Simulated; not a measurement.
# LaSb: the cost of one run

Computed with an electronic-structure code (DFT PBE with spin–orbit coupling, plane waves, PAW, unless a step's input says otherwise).

2 further runs of the same task are left out: 2 set aside as unsound or not needed.

## Step 1: The starting structure

Symmetry: Fm-3m, No. 225, cubic system. Conventional cell: a = 6.490 Å, b = 6.490 Å, c = 6.490 Å, α = 90.00°, β = 90.00°, γ = 90.00°. Around La (site symmetry m-3m) lie 6 Sb at 3.24 Å. Sb (site symmetry m-3m) is surrounded by 6 La at 3.24 Å.

As a file:

```
La Sb
1.0
     0.00000    3.24500    3.24500
     3.24500    0.00000    3.24500
     3.24500    3.24500    0.00000
La Sb
1 1
Direct
  0.50000 0.50000 0.50000
  0.00000 0.00000 0.00000
```

The cell is the measured one, not relaxed. At PBE, without spin–orbit coupling, an earlier run found 1.50 GPa for this cell of 34.170 Å³/atom (10×10×10 mesh), a metal on this mesh.

## Step 2: Spin-orbit coupling: bands, spin texture, Fermi surface

input.yaml

```yaml
crystal:
  lattice:
    - [0.0, 3.2449990147, 3.2449990147]
    - [3.2449990147, 0.0, 3.2449990147]
    - [3.2449990147, 3.2449990147, 0.0]
  atoms:
    - { symbol: La, position: [0.5, 0.5, 0.5] }
    - { symbol: Sb, position: [0.0, 0.0, 0.0] }
basis:
  ecutwfc: 420
  ecutrho_ratio: 4
kpoints:
  mp_grid: { grid: [8, 8, 8] }
  band_path:
    path:
      - [[0.0, 0.0, 0.0], [0.5, 0.0, 0.5], [0.625, 0.25, 0.625]]
      - [[0.375, 0.375, 0.75], [0.0, 0.0, 0.0], [0.5, 0.5, 0.5], [0.5, 0.25, 0.75], [0.5, 0.0, 0.5]]
    npoints: 10
hamiltonian:
  xc: pbe
scf:
  occupations: { method: gaussian, width: 0.05 }
output:
  forces: true
  stress: true
  eigenvalues: true
  populations: true
  hubbard: { sites: [{ species: La, l: f }] }
  eigenstates:
    nscf_kmesh: { grid: [14, 14, 14] }
    de_dk: true
    e_range: [-2.5, 2.5]
  write_density: true
  write_potential: true
  elf: true
  volumetric_format: npy
magnetization:
  noncollinear: true
  spin_orbit: true
```

The run is started by

```bash
> dft run input.yaml --threads 4 --pin off --max-ram 9216MiB --backend cpu --events-out ev --progress --plain --runs-dir out
```

**Question.** How long does this run take on 4 threads of Intel Xeon Platinum 8259CL at 2.50GHz (Skylake/Cascade Lake), shared host, and how much memory does it need?

About 29 s, with a peak of 0.77 GiB.
